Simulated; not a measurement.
# A sheet of GaSbH$_{2}$ under strain

A free-standing layer, 4 atoms in a cell of 4.370 × 4.370 Å at 120° (chair type), 4.10 Å between its outer nuclei, built from a prototype, its stability not tested in these runs. The program: PBE+D3(BJ), PAW, 420 eV, 9×9×1 mesh. It is strained by x per cent equally along both axes, atoms relaxed; y is the tensile stress along x per length. The small cell can't ripple, as a free sheet would under compression.

```
x (%) y (N/m)
 -4.0    -2.04
 -2.0    -0.94
  0.0     0.00
  2.0     0.80
  4.0        ?
  7.0     2.20
```

Problem. Fit y = c1 x + c2 x² to the other rows, give the stiffness, and predict the missing row.

Solution. Least squares on the rows shown. y = 0.4381 x − 0.01771 x². The stiffness C11 + C12 is 100 c1 = 44 N/m, and the parabola would peak at x = 12 %, far outside the rows, so that is no strength. At x = 4.0 the fit asked for gives 1.47 N/m. The run gave 1.45 N/m, so the fit is 0.02 N/m too high, a small miss on the scale of the series.

Wall-clock times with 4 atoms in the input, where recorded: PBE+D3(BJ) relaxation (5 runs), 68 to 89 s each; PBE+D3(BJ) cell relaxation, 95 s. They ran on one thread (processor not recorded). The times give a sense of scale, and aren't a controlled comparison. The program was a development build.
